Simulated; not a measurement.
This run works on a generated trial structure, not on a known crystal.

Input and command of a plane-wave DFT calculation:

```yaml
crystal:
  lattice:
    - [-1.79096793, 1.79096793, 7.59843341]
    - [1.79096793, -1.79096793, 7.59843341]
    - [1.79096793, 1.79096793, -7.59843341]
  atoms:
    - { symbol: Al, position: [0.5, 0.5, 0.0] }
    - { symbol: In, position: [0.16666667, 0.16666667, 0.0] }
    - { symbol: In, position: [0.83333333, 0.83333333, 0.0] }
    - { symbol: "N", position: [0.0, 0.0, 0.0] }
    - { symbol: "N", position: [0.66666667, 0.66666667, 0.0] }
    - { symbol: "N", position: [0.33333333, 0.33333333, 0.0] }
basis:
  ecutwfc: 420
kpoints:
  mp_grid: { grid: [6, 6, 6] }
hamiltonian:
  xc: pbe
scf:
  occupations: { method: gaussian, width: 0.1 }
  lower_state_search: "off"
output:
  forces: true
  stress: true
  eigenvalues: true
relax:
  adjacent_minimum: "off"
  f_tol: 0.04
  max_steps: 70
  cell: { stress_tol: 0.4 }
```

```bash
dft run input.yaml --threads 1 --pin off --max-ram 2560MiB --backend cpu --events-out ev --progress --plain --runs-dir out
```

Processor: AMD EPYC (Zen 3), 1 thread, on a host shared with other jobs.

Q: How long does it run, and how much memory does it take?

A: About 84 s, peak memory 0.41 GiB. It solves 28 bands at 30 k points (after reduction by symmetry) with about 1347 plane waves (on the last cell), in 50 SCF iterations over 8 ionic steps.
